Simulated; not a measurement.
An input:

```yaml
crystal:
  lattice:
    - [0.0, 1.8362687592, 1.8362687592]
    - [1.8362687592, 0.0, 1.8362687592]
    - [1.8362687592, 1.8362687592, 0.0]
  atoms:
    - { symbol: Cu, position: [0.0, 0.0, 0.0] }
hamiltonian:
  xc: rpbe
  pseudopotentials:
    kind: paw
    paw:
      Cu: "pseudopotentials/Cu.paw"
basis:
  ecutwfc: 420
  fft_grid_basis: typed
kpoints:
  mp_grid: { grid: [24, 24, 24], shift: [0, 0, 0] }
magnetization:
  spin_polarized: false
scf:
  occupations: { method: fermi_dirac, width: 0.1 }
output:
  stress: true
```

Output

```
Engine: dft, x86_64-unknown-linux-gnu
Pseudopotentials: kind: paw
Pseudopotential: Cu, paw, valence charge 19, recommended cutoff 420 eV (normal) 
Functional definition: RPBE
  parameter kappa = 0.804
  parameter beta = 0.06672455060314922
  exchange = rpbe_x(kappa = kappa, mu = beta*pi^2/3)
  correlation = pbe_c(beta = beta)
Crystal: 1 atoms, lattice volume = 12.383 Å³
Basis set: ecut = 420 eV, 259 PW (Γ)
Bands: 14, of which v1, the nominal top of the filled ones, is band 10 counted from 1 (9 counted from 0)
Symmetry: 48 space group operations
Space group: Fm-3m (ITA 225), of the structure as read, at distance tolerance 2.3e-5 Å
k-points: 413 of 13824
Non-local potential: Cu, projectors of the file, l = 0: 3, l = 1: 2, l = 2: 3, l = 3: 1
PAW form: soft (Blöchl's): semilocal exchange-correlation on the pseudo side does not see the compensation charge
PAW frozen core: Cu, regenerated for the run's functional, and the local potential with it (the file was generated under x = pbe(κ = 0.804, μ = 0.2195149727645171), c = pbe(β = 0.06672455060314922))
PAW one-centre angular grid: Cu, 590 points (default); XC on 64 Gauss nodes
Initial density: superposition of atomic densities (neutral atoms: chi_scale 0, normalization atom), corrected by the library's trained network
Initial wavefunctions: pseudopotential atomic-orbital guess
Functional: x = rpbe, c = pbe(β = 0.06672455060314922)
SCF iter   1: F=—  HF=-6630.373327 eV  |F-HF|=—  |Δ(HF+E_count)|=         —  Δρ=9.14e-3  dr2=5.12e-3  ethr=1.77e-3  ⟨swp⟩=5.2  Hψ=28646  notcnv=0
SCF iter   2: F=—  HF=-6630.372319 eV  |F-HF|=—  |Δ(HF+E_count)|=   1.01e-3  Δρ=5.49e-4  dr2=1.85e-5  ethr=2.69e-5  ⟨swp⟩=1.9  Hψ=10837  notcnv=0
SCF iter   3: F=—  HF=-6630.372337 eV  |F-HF|=—  |Δ(HF+E_count)|=   1.82e-5  Δρ=5.22e-4  dr2=1.15e-5  ethr=9.73e-8  ⟨swp⟩=2.1  Hψ=9657  notcnv=0
SCF iter   4: F=—  HF=-6630.372351 eV  |F-HF|=—  |Δ(HF+E_count)|=   1.37e-5  Δρ=6.15e-5  dr2=1.52e-7  ethr=6.05e-8  ⟨swp⟩=2.1  Hψ=6680  notcnv=0
iter 5 did not close the SCF: its close was put off for the readings that it lacked (scf_convergence_deferred on its scf_iter line)
SCF iter   5: F=-6630.372351 eV  HF=-6630.372351 eV  |F-HF|=7.96e-10  |Δ(HF+E_count)|=   2.28e-7  Δρ=3.91e-6  dr2=6.19e-10  ethr=8.01e-10  ⟨swp⟩=2.4  Hψ=8925  notcnv=0
SCF iter   6: F=-6630.372351 eV  HF=-6630.372351 eV  |F-HF|=9.09e-13  |Δ(HF+E_count)|=  9.36e-10  Δρ=1.83e-7  dr2=1.91e-12  ethr=3.26e-12  ⟨swp⟩=1.4  Hψ=17209  notcnv=0
SCF 1 converged in 6 iterations: F = -6630.372351 eV  dr2 = 1.91e-12
SCF converged after 6 iterations
Free energy (F): -6630.372351 eV
Harris-Foulkes:  -6630.372351 eV  (|F-HF|=9.09e-13)
Internal energy: -6630.362832 eV  (E = F + TS)
E sigma→0 (E₀):  -6630.367592 eV
Entropy (-TS):   -0.009519 eV (-9.519 meV/atom)
Fermi energy:    15.939006 eV
--- Per-component energies (eV) ---
  E_band       = -373.700434
  E_kinetic    = 299.151843
  E_local      = -4137.974438  (includes V_loc(G=0)·N_el)
  E_nonlocal   = 390.118337
  E_hartree    = 1821.291668
  E_xc         = -89.211583
  E_vxc        = -114.923393  (∫ρ·V_xc dr)
  E_paw        = -1668.888444  (= ΣΔE_a)
  E_vpaw       = -452.656488  (= ΣTr[D̂ρ^β])
  E_aug_tail   = 0.000317  (compensation charges beyond the density's cutoff)
  E_ewald      = -3244.808270
  E_core_change = -0.042261  (= ΣΔE_core)
  E_smearing   = -0.009519  (= −TS)
  E_closure    = -0.000000  (closes the sum)
  Σ components = -6630.372351   (vs F -6630.372351, Δ=0.00e0)
--- Stress (GPa, compression-positive) ---
        0.071185       0.000000       0.000000
        0.000000       0.071185      -0.000000
        0.000000       0.000000       0.071185
  P = ⅓ Tr σ = 0.0712 GPa (0.712 kbar)
```

Run time: the RPBE equation of state behind this took 6.5 s of wall time on 2 threads (processor not recorded). The program was a development build.
